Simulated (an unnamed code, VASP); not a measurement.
**Co8O (Co(0001)) in two plane-wave programs**

One calculation is typed for both programs; each brings its own data sets and cutoff. How far apart do they land? The structure shown is the end of the VASP relaxation below.

Program: the unnamed code. Level of theory: plane waves, with VASP 6.6.1 beside it; single point at PBE. Results are calculated unless marked as measured.

## Step 1: Set-up

The cell holds 18 atoms: 16 Co and 2 O. Cell: a = 4.978 Å, b = 4.978 Å, c = 21.042 Å, α = 90.0°, β = 90.0°, γ = 60.0°. It derives from Co. As first built, before any earlier steps moved the atoms (in the runner's words): 2 O over hcp sites of a 2 x 2 cell of Co(0001). Vacuum lies along c.

## Step 2: VASP: relaxation, PBE

This run makes the geometry at which the two programs are then compared.

Lines of VASP's logs that name or quote its potential files are left out.

INCAR reads:

```
SYSTEM = Co8O
PREC = Normal
ENCUT = 440
EDIFF = 1E-05
NELM = 120
ISMEAR = 1
SIGMA = 0.15
LREAL = Auto
ALGO = Fast
GGA = PE
NBANDS = 124
ISPIN = 2
MAGMOM = 2 2 2 2 2 2 2 2 2 2 2 2 2 2 2 2 0 0
LASPH = .TRUE.
LMAXMIX = 4
LORBIT = 11
LWAVE = .FALSE.
LCHARG = .FALSE.
KPAR = 4
NCORE = 2
IBRION = 2
NSW = 45
ISIF = 2
EDIFFG = -0.03
POTIM = 0.4
MAXMIX = 40
IDIPOL = 3
LDIPOL = .TRUE.
DIPOL = 0.5 0.5 0.522
```

POSCAR reads:

```
Co8O
1.0
    4.9784435704      0.0000000000      0.0000000000
    2.4892217852      4.3114586033      0.0000000000
    0.0000000000      0.0000000000     21.0421269460
Co O
16 2
Selective dynamics
Direct
    0.8333333300      0.3333333300      0.3564278500  F F F
    0.3333333300      0.3333333300      0.3564278500  F F F
    0.8333333300      0.8333333300      0.3564278500  F F F
    0.3333333300      0.8333333300      0.3564278500  F F F
    0.0000000000      0.0000000000      0.4521426200  F F F
    0.5000000000      0.0000000000      0.4521426200  F F F
    0.0000000000      0.5000000000      0.4521426200  F F F
    0.5000000000      0.5000000000      0.4521426200  F F F
    0.8333333300      0.3333333300      0.5499334500  T T T
    0.3333333300      0.3333333300      0.5499334500  T T T
    0.8333333300      0.8333333300      0.5499334500  T T T
    0.3333333300      0.8333333300      0.5499334500  T T T
    0.0000000000      0.0000000000      0.6422156600  T T T
    0.5000000000      0.0000000000      0.6422156600  T T T
    0.0000000000      0.5000000000      0.6422156600  T T T
    0.5000000000      0.5000000000      0.6422156600  T T T
    0.3333333300      0.3333333300      0.6968679300  T T T
    0.8333333300      0.3333333300      0.6968679300  T T T
```

KPOINTS reads:

```
Automatic mesh
0
Gamma
6 6 1
0 0 0
```

The projector-augmented-wave data sets are Co and O (PBE family, release 64).

Started as:

```bash
$ mpirun -np 8 vasp_std
```

Numbers of over 12 decimals in the logs are rounded to 6 here.

Log:

```text
[banner, memory and clock lines left out]
running    8 mpi-ranks, on    1 nodes
 distrk:  each k-point on    2 cores,    4 groups
 distr:  one band on    2 cores,    1 groups

 POSCAR found type information on POSCAR CoO
 POSCAR found :  2 types and      18 ions
 LDA part: xc-table for (Slater+PW92), standard interpolation
 POSCAR, INCAR and KPOINTS ok, starting setup
 FFT: planning ... GRIDC
 FFT: planning ... GRID_SOFT
 FFT: planning ... GRID
 WAVECAR not read
 entering main loop
       N       E                     dE             d eps       ncg     rms          rms(c)
DAV:   1     0.129724305466E+04    0.12972E+04   -0.60508E+04  6448   0.120E+03
DAV:   2     0.456164760569E+02   -0.12516E+04   -0.11502E+04  6448   0.300E+02
DAV:   3    -0.128163741328E+03   -0.17378E+03   -0.15002E+03  7528   0.137E+02
DAV:   4    -0.141359754341E+03   -0.13196E+02   -0.12892E+02  7032   0.389E+01
DAV:   5    -0.141593430369E+03   -0.23368E+00   -0.23351E+00  7056   0.510E+00    0.480E+01
RMM:   6    -0.173310813587E+03   -0.31717E+02   -0.19953E+02  6450   0.677E+01    0.866E+01
RMM:   7    -0.153576338851E+03    0.19734E+02   -0.48181E+01  6479   0.304E+01    0.816E+01
RMM:   8    -0.230025255855E+03   -0.76449E+02   -0.28488E+01  6470   0.245E+01    0.104E+02
RMM:   9    -0.133412345052E+03    0.96613E+02   -0.13849E+01  6460   0.173E+01    0.612E+01
RMM:  10    -0.158674038812E+03   -0.25262E+02   -0.29956E+01  6529   0.239E+01    0.834E+01
RMM:  11    -0.119789955843E+03    0.38884E+02   -0.16936E+01  6493   0.203E+01    0.528E+01
RMM:  12    -0.121838871625E+03   -0.20489E+01   -0.93919E+00  6473   0.141E+01    0.565E+01
RMM:  13    -0.110183797907E+03    0.11655E+02   -0.53739E+00  6477   0.111E+01    0.306E+01
RMM:  14    -0.112375798526E+03   -0.21920E+01   -0.35960E+00  6464   0.861E+00    0.329E+01
[...]
RMM:  40    -0.121042090702E+03   -0.18473E-03   -0.28797E-06  3949   0.427E-03    0.154E-02
RMM:  41    -0.121042362447E+03   -0.27174E-03   -0.45746E-06  4040   0.482E-03    0.136E-02
RMM:  42    -0.121042535462E+03   -0.17302E-03   -0.22478E-06  3903   0.381E-03    0.842E-03
RMM:  43    -0.121042668956E+03   -0.13349E-03   -0.12100E-06  3610   0.263E-03    0.539E-03
RMM:  44    -0.121042791767E+03   -0.12281E-03   -0.16014E-06  3486   0.258E-03    0.355E-03
RMM:  45    -0.121042848906E+03   -0.57139E-04   -0.10868E-06  2836   0.207E-03    0.246E-03
RMM:  46    -0.121042867256E+03   -0.18350E-04   -0.51126E-07  2484   0.177E-03    0.133E-03
RMM:  47    -0.121042870161E+03   -0.29055E-05   -0.42958E-08  1482   0.130E-03
   1 F= -.12104287E+03 E0= -.12104407E+03  d E =-.121043E+03  mag=    26.2771
[... from here on, the cycles between the ionic steps are left out ...]
   3 F= -.12118458E+03 E0= -.12118534E+03  d E =-.141715E+00  mag=    26.2812
   4 F= -.12119173E+03 E0= -.12119225E+03  d E =-.714784E-02  mag=    26.3221
   5 F= -.12119195E+03 E0= -.12119250E+03  d E =-.736140E-02  mag=    26.3157
   6 F= -.12119484E+03 E0= -.12119524E+03  d E =-.289555E-02  mag=    26.2886
   7 F= -.12119637E+03 E0= -.12119656E+03  d E =-.442023E-02  mag=    26.2436
   8 F= -.12119803E+03 E0= -.12119828E+03  d E =-.166175E-02  mag=    26.2534
   9 F= -.12119862E+03 E0= -.12119891E+03  d E =-.225780E-02  mag=    26.2596
  10 F= -.12119909E+03 E0= -.12119944E+03  d E =-.272506E-02  mag=    26.2721
 curvature:  -1.55 expect dE=-0.662E-03 dE for cont linesearch -0.625E-06
 trial: gam= 0.33110 g(F)=  0.428E-03 g(S)=  0.000E+00 ort = 0.290E-04 (trialstep = 0.180E+01)
 search vector abs. value=  0.676E-03
 bond charge predicted
       N       E                     dE             d eps       ncg     rms          rms(c)
DAV:   1    -0.121198421078E+03    0.66450E-03   -0.36686E-01  6632   0.159E+00    0.211E-01
RMM:   2    -0.121199216387E+03   -0.79531E-03   -0.78633E-03  6677   0.356E-01    0.131E-01
RMM:   3    -0.121199472148E+03   -0.25576E-03   -0.19408E-03  7893   0.136E-01    0.701E-02
RMM:   4    -0.121199457154E+03    0.14994E-04   -0.24805E-04  6819   0.554E-02    0.486E-02
RMM:   5    -0.121199490900E+03   -0.33746E-04   -0.63579E-05  5798   0.272E-02    0.301E-02
RMM:   6    -0.121199587754E+03   -0.96853E-04   -0.16096E-05  4295   0.152E-02    0.183E-02
RMM:   7    -0.121199673424E+03   -0.85670E-04   -0.62619E-06  4024   0.988E-03    0.121E-02
RMM:   8    -0.121199701380E+03   -0.27957E-04   -0.22207E-06  3913   0.532E-03    0.101E-02
RMM:   9    -0.121199720773E+03   -0.19393E-04   -0.96993E-07  3831   0.401E-03    0.891E-03
RMM:  10    -0.121199720244E+03    0.52950E-06   -0.46265E-07  3418   0.248E-03
  11 F= -.12119972E+03 E0= -.12120013E+03  d E =-.628580E-03  mag=    26.2778
 trial-energy change:   -0.000629  1 .order   -0.000561   -0.000789   -0.000333
 step:   2.4094(harm=  3.1238)  dis= 0.00544  next Energy=  -121.199779 (dE=-0.687E-03)
 reached required accuracy - stopping structural energy minimisation
```

OUTCAR, selected parts (step 2):

```text
ion  position               nearest neighbor table
   1  0.833  0.333  0.356-   8 2.47   5 2.47   7 2.47   2 2.49   2 2.49   3 2.49   4 2.49   3 2.49
                             4 2.49
   2  0.333  0.333  0.356-   7 2.47   6 2.47   8 2.47   1 2.49   1 2.49   3 2.49   4 2.49   4 2.49
                             3 2.49
   3  0.833  0.833  0.356-   6 2.47   7 2.47   5 2.47   4 2.49   4 2.49   1 2.49   2 2.49   2 2.49
                             1 2.49
   4  0.333  0.833  0.356-   5 2.47   8 2.47   6 2.47   3 2.49   3 2.49   1 2.49   2 2.49   1 2.49
                             2 2.49
   5  0.000  0.000  0.452-   4 2.47   1 2.47   3 2.47   6 2.49   6 2.49   7 2.49   8 2.49   7 2.49
                             8 2.49  12 2.51   9 2.51  11 2.51
   6  0.500  0.000  0.452-   3 2.47   2 2.47   4 2.47   5 2.49   5 2.49   7 2.49   8 2.49   8 2.49
                             7 2.49  11 2.51  10 2.51  12 2.51
   7  0.000  0.500  0.452-   2 2.47   3 2.47   1 2.47   8 2.49   8 2.49   5 2.49   6 2.49   6 2.49
                             5 2.49  10 2.51  11 2.51   9 2.51
   8  0.500  0.500  0.452-   1 2.47   4 2.47   2 2.47   7 2.49   7 2.49   5 2.49   6 2.49   5 2.49
                             6 2.49   9 2.51  12 2.51  10 2.51
   9  0.833  0.333  0.550-  16 2.42  13 2.42  15 2.42  10 2.49  10 2.49  11 2.49  12 2.49  11 2.49
                            12 2.49   8 2.51   5 2.51   7 2.51
  10  0.333  0.333  0.550-  15 2.42  14 2.42  16 2.42   9 2.49   9 2.49  11 2.49  12 2.49  12 2.49
                            11 2.49   7 2.51   6 2.51   8 2.51
  11  0.833  0.833  0.550-  14 2.42  15 2.42  13 2.42  12 2.49  12 2.49   9 2.49  10 2.49  10 2.49
                             9 2.49   6 2.51   7 2.51   5 2.51
  12  0.333  0.833  0.550-  13 2.42  16 2.42  14 2.42  11 2.49  11 2.49   9 2.49  10 2.49   9 2.49
                            10 2.49   5 2.51   8 2.51   6 2.51
  13  0.000  0.000  0.642-  18 1.84  12 2.42   9 2.42  11 2.42  14 2.49  14 2.49  15 2.49  16 2.49
                            15 2.49  16 2.49
  14  0.500  0.000  0.642-  17 1.84  11 2.42  10 2.42  12 2.42  13 2.49  13 2.49  15 2.49  16 2.49
                            16 2.49  15 2.49
  15  0.000  0.500  0.642-  17 1.84  18 1.84  10 2.42  11 2.42   9 2.42  16 2.49  16 2.49  13 2.49
                            14 2.49  14 2.49  13 2.49
  16  0.500  0.500  0.642-  18 1.84  17 1.84   9 2.42  12 2.42  10 2.42  15 2.49  15 2.49  13 2.49
                            14 2.49  13 2.49  14 2.49
  17  0.333  0.333  0.697-  15 1.84  14 1.84  16 1.84
  18  0.833  0.333  0.697-  16 1.84  13 1.84  15 1.84

  LATTYP: Found a hexagonal cell.
 ALAT       =     4.9784435704
 C/A-ratio  =     4.2266476758

 Subroutine GETGRP returns: Found  2 space group operations
 (whereof  2 operations were pure point group operations)

The static configuration has the point symmetry C_1h.

 Found     13 irreducible k-points:

   k-points           NKPTS =     13   k-points in BZ     NKDIM =     13   number of bands    NBANDS=    124

   dimension x,y,z NGX =    28 NGY =   28 NGZ =  108
   dimension x,y,z NGXF=    56 NGYF=   56 NGZF=  216

   ENCUT  =  440.0 eV  32.34 Ry    5.69 a.u.   8.51  8.51 35.99*2*pi/ulx,y,z

   NELECT =     156.0000    total number of electrons

 k-points in reciprocal lattice and weights: Automatic mesh
   0.00000000  0.00000000  0.00000000       0.028
   0.16666667  0.00000000  0.00000000       0.111
   0.00000000  0.16666667  0.00000000       0.056
   0.33333333  0.00000000  0.00000000       0.111
   0.00000000  0.33333333  0.00000000       0.056
   0.50000000  0.00000000  0.00000000       0.056
   0.00000000  0.50000000  0.00000000       0.028
   0.33333333  0.16666667  0.00000000       0.056
   0.16666667  0.33333333  0.00000000       0.111
   0.50000000  0.16666667  0.00000000       0.111
   0.33333333  0.50000000  0.00000000       0.111
  -0.16666667  0.33333333  0.00000000       0.111
  -0.33333333  0.33333333  0.00000000       0.056

 dipolmoment           0.000000      0.000000      0.140424 electrons x Angstroem

 average (electrostatic) potential at core
       1 -87.5914       2 -87.5914       3 -87.5863       4 -87.5863       5 -87.7024
       6 -87.7024       7 -87.6824       8 -87.6824       9 -87.7758      10 -87.7758
      11 -87.7023      12 -87.7023      13 -87.8386      14 -87.8386      15 -88.1121
      16 -88.1121      17 -75.5460      18 -75.5460

 E-fermi :   0.9330

 spin component 1
 k-point     1 :       0.0000    0.0000    0.0000
  band No.  band energies     occupation
    ...
     87       0.3735      1.00000
     88       0.3763      1.00000
     89       0.4622      1.00004
     90       0.5950      1.00325
     91       0.8718      0.81562
     92       1.7020     -0.00000
     93       1.9198     -0.00000
     94       1.9961     -0.00000
     95       2.0431     -0.00000
     96       2.2017     -0.00000
    ...

 k-point     2 :       0.1667    0.0000    0.0000
  band No.  band energies     occupation
    ...
     87       0.2936      1.00000
     88       0.3418      1.00000
     89       0.5291      1.00047
     90       0.7251      1.03227
     91       0.8796      0.78113
     92       1.2674     -0.00356
     93       1.6211     -0.00000
     94       1.6592     -0.00000
     95       2.0015     -0.00000
     96       2.0537     -0.00000
    ...

 k-point     3 :       0.0000    0.1667    0.0000
  band No.  band energies     occupation
    ...
     87       0.2531      1.00000
     88       0.3558      1.00000
     89       0.4844      1.00010
     90       0.8378      0.93498
     91       0.8920      0.72204
     92       1.2187     -0.01075
     93       1.7573     -0.00000
     94       1.7631     -0.00000
     95       1.9742     -0.00000
     96       2.0606     -0.00000
    ...

 k-point     4 :       0.3333    0.0000    0.0000
  band No.  band energies     occupation
    ...
     87       0.2103      1.00000
     88       0.2964      1.00000
     89       0.5556      1.00108
     90       0.6858      1.02086
     91       0.6904      1.02227
     92       1.1413     -0.03218
     93       1.5489     -0.00000
     94       2.0798     -0.00000
     95       2.1329     -0.00000
     96       2.3990     -0.00000
    ...

 k-point     5 :       0.0000    0.3333    0.0000
  band No.  band energies     occupation
    ...
     86       0.1754      1.00000
     87       0.2053      1.00000
     88       0.2803      1.00000
     89       0.3716      1.00000
     90       0.6012      1.00380
     91       1.0212      0.08533
     92       1.1248     -0.03504
     93       1.8659     -0.00000
     94       2.0695     -0.00000
     95       2.1711     -0.00000
    ...

 k-point     6 :       0.5000    0.0000    0.0000
  band No.  band energies     occupation
    ...
     86       0.1693      1.00000
     87       0.2210      1.00000
     88       0.2210      1.00000
     89       0.6628      1.01437
     90       0.6628      1.01437
     91       0.9440      0.43797
     92       0.9440      0.43797
     93       1.8969     -0.00000
     94       1.8969     -0.00000
     95       2.1873     -0.00000
    ...

  Total        1.9101801     -1.0659045     -3.0220138      0.0000000     -0.0121328      0.0000000
  in kB        6.7760634     -3.7811286    -10.7201183      0.0000000     -0.0430393      0.0000000
  external PRESSURE =      -2.5750612 kB  Pullay stress =       0.0000000 kB

  energy-cutoff  :      440.00
  volume of cell :      451.66
      direct lattice vectors                 reciprocal lattice vectors
     4.978443570  0.000000000  0.000000000     0.200865991 -0.115970034  0.000000000
     2.489221785  4.311458603  0.000000000     0.000000000  0.231940068  0.000000000
     0.000000000  0.000000000 21.042126946     0.000000000  0.000000000  0.047523713

 POSITION                                       TOTAL-FORCE (eV/Angst)
 -----------------------------------------------------------------------------------
      4.97844      1.43715      7.50000        -0.000000     -0.002851      0.398149
      2.48922      1.43715      7.50000        -0.000000     -0.002851      0.398149
      6.22305      3.59288      7.50000        -0.000000      0.013505      0.333930
      3.73383      3.59288      7.50000        -0.000000      0.013505      0.333930
      0.00000      0.00000      9.51404         0.000000      0.004787     -0.349601
      2.48922      0.00000      9.51404         0.000000      0.004787     -0.349601
      1.24461      2.15573      9.51404         0.000000     -0.030414     -0.433818
      3.73383      2.15573      9.51404         0.000000     -0.030414     -0.433818
      4.97844      1.45158     11.55331        -0.000000      0.009391     -0.010658
      2.48922      1.45158     11.55331        -0.000000      0.009391     -0.010658
      6.22305      3.60395     11.55836         0.000000      0.007797      0.007181
      3.73383      3.60395     11.55836         0.000000      0.007797      0.007181
      2.48922      4.26937     13.51741        -0.000000     -0.003334      0.022978
      4.97844      4.26937     13.51741        -0.000000     -0.003334      0.022978
      6.22305      2.20330     13.59739         0.000000     -0.006879      0.005754
      3.73383      2.20330     13.59739         0.000000     -0.006879      0.005754
      2.48922      1.42221     14.65877         0.000000      0.007999      0.026083
      4.97844      1.42221     14.65877         0.000000      0.007999      0.026083
 -----------------------------------------------------------------------------------
    total drift:                                0.000080      0.004701      0.041900

  FREE ENERGIE OF THE ION-ELECTRON SYSTEM (eV)
  ---------------------------------------------------
  free  energy   TOTEN  =      -121.1997202440 eV

  energy  without entropy=     -121.2009576113  energy(sigma->0) =     -121.20013270

 reached required accuracy - stopping structural energy minimisation

 vacuum level on the upper side and lower side of the slab         7.099         5.943

 total charge
# of ion       s       p       d       tot
------------------------------------------
    1        0.481   0.404   7.225   8.110
    2        0.481   0.404   7.225   8.110
    3        0.480   0.403   7.229   8.111
    4        0.480   0.403   7.229   8.111
    5        0.486   0.521   7.254   8.261
    6        0.486   0.521   7.254   8.261
    7        0.486   0.519   7.258   8.263
    8        0.486   0.519   7.258   8.263
    9        0.482   0.514   7.253   8.249
   10        0.482   0.514   7.253   8.249
   11        0.491   0.534   7.270   8.295
   12        0.491   0.534   7.270   8.295
   13        0.483   0.516   7.288   8.287
   14        0.483   0.516   7.288   8.287
   15        0.490   0.654   7.339   8.483
   16        0.490   0.654   7.339   8.483
   17        1.603   3.364   0.000   4.967
   18        1.603   3.364   0.000   4.967
--------------------------------------------------
tot         10.964  14.860 116.230 142.054

 magnetization (x)
# of ion       s       p       d       tot
------------------------------------------
    1       -0.009  -0.041   1.830   1.780
    2       -0.009  -0.041   1.830   1.780
    3       -0.011  -0.039   1.805   1.756
    4       -0.011  -0.039   1.805   1.756
    5       -0.011  -0.050   1.748   1.688
    6       -0.011  -0.050   1.748   1.688
    7       -0.013  -0.051   1.773   1.709
    8       -0.013  -0.051   1.773   1.709
    9       -0.013  -0.047   1.826   1.767
   10       -0.013  -0.047   1.826   1.767
   11       -0.014  -0.048   1.716   1.654
   12       -0.014  -0.048   1.716   1.654
   13       -0.003  -0.017   1.711   1.692
   14       -0.003  -0.017   1.711   1.692
   15       -0.005  -0.017   1.140   1.117
   16       -0.005  -0.017   1.140   1.117
   17        0.003   0.077   0.000   0.079
   18        0.003   0.077   0.000   0.079
--------------------------------------------------
tot         -0.152  -0.464  27.101  26.485

[... 6 further parts left out ...]
```

The run keeps the 2 symmetry operations of its start, so it cannot find a distortion of lower symmetry.

(Continued in part 2 of 2.)

[Lines on the potential files, build, host, timing and source positions are cut from VASP's logs without a mark.]

[Logs are printed without paths, hosts, clocks, repeated set-up lines and the standing remarks that a program may print on its own settings, such as how far it seeks lower states.]

[Hosts, paths, dates, database ids (printed as entryN), source tags and the programs' standing remarks are cut or masked in the printed files.]
